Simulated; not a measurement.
Computed with an electronic-structure code, DFT PBE, scalar-relativistic, plane waves, PAW. Each cell gets a short relaxation within its symmetry: 420 eV, a coarse mesh through Γ, smearing of 0.15 eV, at most 16 steps to 0.08 eV/Å and 0.8 GPa. No spin polarisation. Energies are free energies per atom, good to about 0.1 eV/atom between metallic cells, end volumes are rough, and groups of ends are read at 0.1 Å.

Two trial cells of LiZr₄N₃, not yet relaxed:

A.

```
CELL_PARAMETERS angstrom
3.47580 0.00000 0.00000
-1.73790 3.01013 0.00000
0.00000 0.00000 9.06299
ATOMIC_POSITIONS crystal
Li 0.00000 0.00000 0.00000
Zr 0.33333 0.66667 0.85982
Zr 0.33333 0.66667 0.37591
Zr 0.66667 0.33333 0.14018
Zr 0.66667 0.33333 0.62409
N 0.00000 0.00000 0.50000
N 0.00000 0.00000 0.26041
N 0.00000 0.00000 0.73959
```

B.

```
CELL_PARAMETERS angstrom
-2.37451 2.37451 4.77064
2.37451 -2.37451 4.77064
2.37451 2.37451 -4.77064
ATOMIC_POSITIONS crystal
Li 0.00000 0.00000 0.00000
Zr 0.75310 0.75310 0.00000
Zr 0.24690 0.24690 0.00000
Zr 0.00000 0.50000 0.50000
Zr 0.50000 0.00000 0.50000
N 0.50000 0.50000 0.00000
N 0.25000 0.75000 0.50000
N 0.75000 0.25000 0.50000
```

Question: Does the order of the two change on relaxation?

Answer: As given, B is lower by 0.43 eV/atom. Relaxed, A is lower by 0.21 eV/atom, so the order turns round. A goes from P-3m1 at 11.9 Å³/atom to P-3m1 at 14.8 Å³/atom and gains 0.74 eV/atom. B goes from I4/mmm at 13.4 Å³/atom to I4/mmm at 13.2 Å³/atom and gains 0.10 eV/atom. The closest pair in A goes from N–N at 2.17 Å to Zr–N at 2.23 Å. The closest pair in B goes from Li–Zr at 2.36 Å to Zr–N at 2.17 Å. At the end: counting N atoms around Li and Zr (those within 1.25 times the shortest such distance or 1.15 times the sum of covalent radii; a plus sign parts nearer from farther groups; the shortest distance is added where it is long for a bond; a slash parts the counts of unlike sites), A has Li 2 from 3.9 Å, Zr 3/6 and B has Li 12 from 3.3 Å, Zr 4/1+4.

Of two of the runs behind this (PBE cell relaxation; inputs of 8 atoms), the shorter took 11 s of wall time and the longer 28 s, on one thread of Intel Xeon 6975P-C (Granite Rapids). Launch command: `dft run input.yaml --threads 1 --pin off --max-ram 2560MiB --backend cpu --events-out ev --progress --plain --runs-dir out`. The hosts were shared, and the program was a development build.
